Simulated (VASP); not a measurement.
# Mg2Si in VASP: work function with PBE+D3(BJ)

Aim: the work function of Mg2Si with PBE+D3(BJ).

Everything below comes from runs of VASP 6.6.1. Logs are shortened: lines on timing, memory, paths and dates and some standing lists are left out, and cuts for length are marked.

**1. The slab as given**

The cell holds a slab with vacuum, 15 atoms: a = 4.433 Å, b = 4.433 Å, c = 30.288 Å, α = 90.00°, β = 90.00°, γ = 120.00°.

The cell was built by a generator and needn't be a form met in nature.

**2. Work function, PBE+D3(BJ)**

INCAR reads:

```
SYSTEM = Mg2Si
PREC     = Accurate       ! precision mode
ENCUT    = 520            ! plane-wave cutoff, eV
EDIFF    = 1E-7           ! SCF threshold, eV
ISMEAR   = 0              ! smearing method
SIGMA    = 0.03           ! smearing width, eV
LREAL    = .FALSE.        ! projectors in reciprocal space
LASPH    = .TRUE.         ! aspherical terms in the spheres
NELM     = 80             ! most SCF steps
ALGO     = Normal         ! electronic algorithm
ISIF     = 2              ! what is computed and relaxed
LWAVE    = .FALSE.        ! write WAVECAR
LCHARG   = .TRUE.         ! write CHGCAR
LDIPOL   = .TRUE.       
IDIPOL   = 3            
DIPOL    = 0.5 0.5 0.500
GGA      = PE             ! functional
IVDW     = 12             ! dispersion correction
LVHAR    = .TRUE.       
LVACPOTAV= .TRUE.       
KPAR     = 4
```

KPOINTS reads:

```
Automatic mesh
0
G
  7 7 1
  0 0 0
```

POSCAR reads:

```
Mg2Si                                   
1.0
    4.4329231000      0.0000000000      0.0000000000
   -2.2164616000      3.8390240200      0.0000000000
    0.0000000000      0.0000000000     30.2875773700
  Mg              Si            
    10     5
Direct
     1.0000000000000000    0.0000000000000000    0.2360128481503352
     0.3333330000000032    0.6666669999999968    0.2912559578071203
     0.6666669999999968    0.3333330000000032    0.3498427063830248
     1.0000000000000000    0.0000000000000000    0.4103149663049551
     0.3333330000000032    0.6666669999999968    0.4700814772843177
     0.6666669999999968    0.3333330000000032    0.5299152527156817
     0.0000000000000000    0.0000000000000000    0.5896850336950450
     0.3333330000000032    0.6666669999999968    0.6501572936169752
     0.6666669999999968    0.3333330000000032    0.7087440421928797
     1.0000000000000000    0.0000000000000000    0.7639871518496648
     0.6666669999999968    0.3333330000000032    0.2584723250847951
     0.3333330000000032    0.6666669999999968    0.3804604641227746
     0.0000000000000000    0.0000000000000000    0.5000000000000000
     0.6666669999999968    0.3333330000000032    0.6195395358772255
     0.3333330000000032    0.6666669999999968    0.7415244049152043
```

Potentials or basis: VASP PAW PBE potentials, release 64 (Mg, Si).

The run is started by

```sh
$ cat potpaw_PBE.64/Mg/POTCAR potpaw_PBE.64/Si/POTCAR > POTCAR
$ mpirun -np 4 vasp_std > vasp.out
```

OUTCAR:

```text
SYSTEM = Mg2Si
   PREC = Accurate
   ENCUT = 520
   EDIFF = 1E-7
   ISMEAR = 0
   LREAL = .FALSE.
   LASPH = .TRUE.
   NELM = 80
   ISIF = 2
   GGA = PE
   IVDW = 12
 IVDW          = 12

 ion  position               nearest neighbor table
   1  0.000  0.000  0.236-  11 2.65  11 2.65  11 2.65   2 3.06   2 3.06   2 3.06
   2  0.333  0.667  0.291-  12 2.70  11 2.75  11 2.75  11 2.75   1 3.06   1 3.06   1 3.06   3 3.11
                             3 3.11   3 3.11
   3  0.667  0.333  0.350-  12 2.72  12 2.72  12 2.72  11 2.77   2 3.11   2 3.11   2 3.11   4 3.15
                             4 3.15   4 3.15
   4  0.000  0.000  0.410-  12 2.71  12 2.71  12 2.71  13 2.72   5 3.13   5 3.13   5 3.13   3 3.15
                             3 3.15   3 3.15
   5  0.333  0.667  0.470-  12 2.71  13 2.72  13 2.72  13 2.72   4 3.13   4 3.13   4 3.13   6 3.14
                             6 3.14   6 3.14
   6  0.667  0.333  0.530-  14 2.71  13 2.71  13 2.71  13 2.71   7 3.13   7 3.13   7 3.13   5 3.14
                             5 3.14   5 3.14
   7  0.000  0.000  0.590-  14 2.71  14 2.71  14 2.71  13 2.72   6 3.13   6 3.13   6 3.13   8 3.15
                             8 3.15   8 3.15
   8  0.333  0.667  0.650-  14 2.72  14 2.72  14 2.72  15 2.77   9 3.11   9 3.11   9 3.11   7 3.15
                             7 3.15   7 3.15
   9  0.667  0.333  0.709-  14 2.70  15 2.75  15 2.75  15 2.75  10 3.06  10 3.06  10 3.06   8 3.11
                             8 3.11   8 3.11
  10  0.000  0.000  0.764-  15 2.65  15 2.65  15 2.65   9 3.06   9 3.06   9 3.06
  11  0.667  0.333  0.258-   1 2.65   1 2.65   1 2.65   2 2.75   2 2.75   2 2.75   3 2.77
  12  0.333  0.667  0.380-   2 2.70   4 2.71   4 2.71   4 2.71   5 2.71   3 2.72   3 2.72   3 2.72

  13  0.000  0.000  0.500-   6 2.71   6 2.71   6 2.71   5 2.72   5 2.72   5 2.72   4 2.72   7 2.72

  14  0.667  0.333  0.620-   9 2.70   7 2.71   7 2.71   7 2.71   6 2.71   8 2.72   8 2.72   8 2.72

  15  0.333  0.667  0.742-  10 2.65  10 2.65  10 2.65   9 2.75   9 2.75   9 2.75   8 2.77

  LATTYP: Found a hexagonal cell.
 ALAT       =     4.4329231000
 C/A-ratio  =     6.8324165989

  Lattice vectors:

 A1 = (   4.4329231000,   0.0000000000,   0.0000000000)
 A2 = (  -2.2164616000,   3.8390240200,   0.0000000000)
 A3 = (   0.0000000000,   0.0000000000,  30.2875773700)

Analysis of symmetry for initial positions (statically):
=====================================================================
 Subroutine PRICEL returns:
 Original cell was already a primitive cell.

 Routine SETGRP: Setting up the symmetry group for a
 hexagonal supercell.

 Subroutine GETGRP returns: Found 12 space group operations
 (whereof 12 operations were pure point group operations)
 out of a pool of 24 trial point group operations.

The static configuration has the point symmetry D_3d.

[... 146 lines left out ...]
   GGA     = PE    functional components
   LHFCALC =     F    Hartree Fock is set to
   AEXX    =    0.0000 exact exchange contribution
   IVDW    =    12    specifies the selected vdW correction
   LEPSILON=     F    determine dielectric tensor
   LRPA    =     F    only Hartree local field effects (RPA)
 non-spin polarized calculation
 Gauss-broadening in eV      SIGMA  =   0.03
  energy-cutoff  :      520.00
  volume of cell :      515.44
 maximum number of plane-waves:     13943
 NGX is ok and might be reduce to    36
   NGX = 17   NGY = 17   NGZ =113

 number of electron      40.0000000 magnetization

 dipolmoment           0.000000      0.000000      0.000614 electrons x Angstroem

 Free energy of the ion-electron system (eV)
  ---------------------------------------------------
  ext. energy  EPLUGINS =         0.00000000
  ---------------------------------------------------
  free energy    TOTEN  =       -43.20633142 eV

  energy without entropy =      -43.20633142  energy(sigma->0) =      -43.20633142

 E-fermi :   1.1455     XC(G=0):  -5.8525

 val. band max:        0.9949834153   @ k =   0.0000   0.0000   0.0000
 cond. band min:       1.4503230004   @ k =   0.4286   0.0000   0.0000
 fundamental gap:      0.4553395850
 Fermi energy:         1.1454527240

 k-point     1 :       0.0000    0.0000    0.0000
  band No.  band energies     occupation
      1      -8.1441      2.00000
      2      -7.9160      2.00000
      3      -7.5746      2.00000
      4      -7.1788      2.00000
      5      -6.8559      2.00000
      6      -3.5151      2.00000
[... 237 lines left out ...]
     27       4.0026      0.00000
     28       4.0114      0.00000

------------------------ aborting loop because EDIFF is reached ----------------------------------------

 Edisp (eV)   -4.06559

 E8    (eV) :    -1.7719

  FORCE on cell =-STRESS in cart. coord.  units (eV):
  Direction    XX          YY          ZZ          XY          YZ          ZX
  --------------------------------------------------------------------------------------
  -------------------------------------------------------------------------------------
  Total      -0.68810    -0.68810    -0.16163     0.00000     0.00000    -0.00000
  in kB      -2.13889    -2.13889    -0.50240     0.00000     0.00000    -0.00000
  external pressure =       -1.59 kB  Pullay stress =        0.00 kB

 VOLUME and BASIS-vectors are now :
 -----------------------------------------------------------------------------
  energy-cutoff  :      520.00
  volume of cell :      515.44
      direct lattice vectors                 reciprocal lattice vectors
     4.432923100  0.000000000  0.000000000     0.225584784  0.130241439  0.000000000
    -2.216461600  3.839024020  0.000000000     0.000000000  0.260482871  0.000000000
     0.000000000  0.000000000 30.287577370     0.000000000  0.000000000  0.033016837

 POSITION                                       TOTAL-FORCE (eV/Angst)
 -----------------------------------------------------------------------------------
      0.00000      0.00000      7.14826         0.000000      0.000000      0.006879
     -0.00000      2.55935      8.82144        -0.000000     -0.000000      0.008990
      2.21646      1.27967     10.59589         0.000000     -0.000000      0.005958
      0.00000      0.00000     12.42745         0.000000      0.000000     -0.008746
     -0.00000      2.55935     14.23763        -0.000000      0.000000      0.006579
      2.21646      1.27967     16.04985        -0.000000     -0.000000     -0.006579
      0.00000      0.00000     17.86013        -0.000000      0.000000      0.008746
     -0.00000      2.55935     19.69169        -0.000000      0.000000     -0.005958
      2.21646      1.27967     21.46614         0.000000      0.000000     -0.008990
      0.00000      0.00000     23.13932        -0.000000     -0.000000     -0.006879
      2.21646      1.27967      7.82850        -0.000000      0.000000     -0.008513
     -0.00000      2.55935     11.52323        -0.000000      0.000000     -0.000572
      0.00000      0.00000     15.14379        -0.000000      0.000000      0.000000
      2.21646      1.27967     18.76435         0.000000      0.000000      0.000572
     -0.00000      2.55935     22.45898        -0.000000      0.000000      0.008513
 -----------------------------------------------------------------------------------
    total drift:                                0.000000     -0.000000      0.021168

  FREE ENERGIE OF THE ION-ELECTRON SYSTEM (eV)
  ---------------------------------------------------
  free  energy   TOTEN  =       -47.2719172775 eV

  energy  without entropy=      -47.2719172775  energy(sigma->0) =      -47.27191728

 vacuum level on the upper side and lower side of the slab         4.226         4.220
```

OSZICAR:

```text
N       E                     dE             d eps       ncg     rms          rms(c)
DAV:   1     0.124638588446E+03    0.12464E+03   -0.12443E+04   448   0.103E+03
DAV:   2    -0.335846417698E+02   -0.15822E+03   -0.15377E+03   600   0.152E+02
DAV:   3    -0.462718216297E+02   -0.12687E+02   -0.12517E+02   516   0.400E+01
[... 16 lines left out ...]
DAV:  20    -0.432063232175E+02   -0.25794E-04   -0.15346E-06   468   0.337E-03    0.689E-04
DAV:  21    -0.432063297282E+02   -0.65107E-05   -0.28152E-07   428   0.177E-03    0.509E-04
DAV:  22    -0.432063310759E+02   -0.13477E-05   -0.65800E-08   408   0.838E-04    0.138E-04
DAV:  23    -0.432063314015E+02   -0.32565E-06   -0.17380E-08   388   0.495E-04    0.126E-04
DAV:  24    -0.432063314190E+02   -0.17479E-07   -0.25572E-09   368   0.239E-04
   1 F= -.47271917E+02 E0= -.47271917E+02  d E =-.820177E-14
```

It took 1.9 min on 4 MPI ranks of Intel Xeon Platinum 8488C (Sapphire Rapids), shared host; peak memory 0.67 GiB.

Results:

```yaml
Free_energy: -47.2719 eV
Largest_force: 0.009 eV/Å
Band_gap_on_the_k_mesh: 0.46 eV, indirect (least direct gap 1.20 eV)
Dispersion_energy_per_atom: -0.271 eV
Ionisation_potential_of_the_upper_face: 3.23 eV
```

Forces on the atoms (eV/Å):
```
Mg   0.000  0.000  0.007
Mg   0.000  0.000  0.009
Mg   0.000  0.000  0.006
Mg   0.000  0.000 -0.009
Mg   0.000  0.000  0.007
Mg   0.000  0.000 -0.007
Mg   0.000  0.000  0.009
Mg   0.000  0.000 -0.006
Mg   0.000  0.000 -0.009
Mg   0.000  0.000 -0.007
Si   0.000  0.000 -0.009
Si   0.000  0.000 -0.001
Si   0.000  0.000  0.000
Si   0.000  0.000  0.001
Si   0.000  0.000  0.009
```

A hybrid or GW would open this gap; PBE tends to underestimate it.
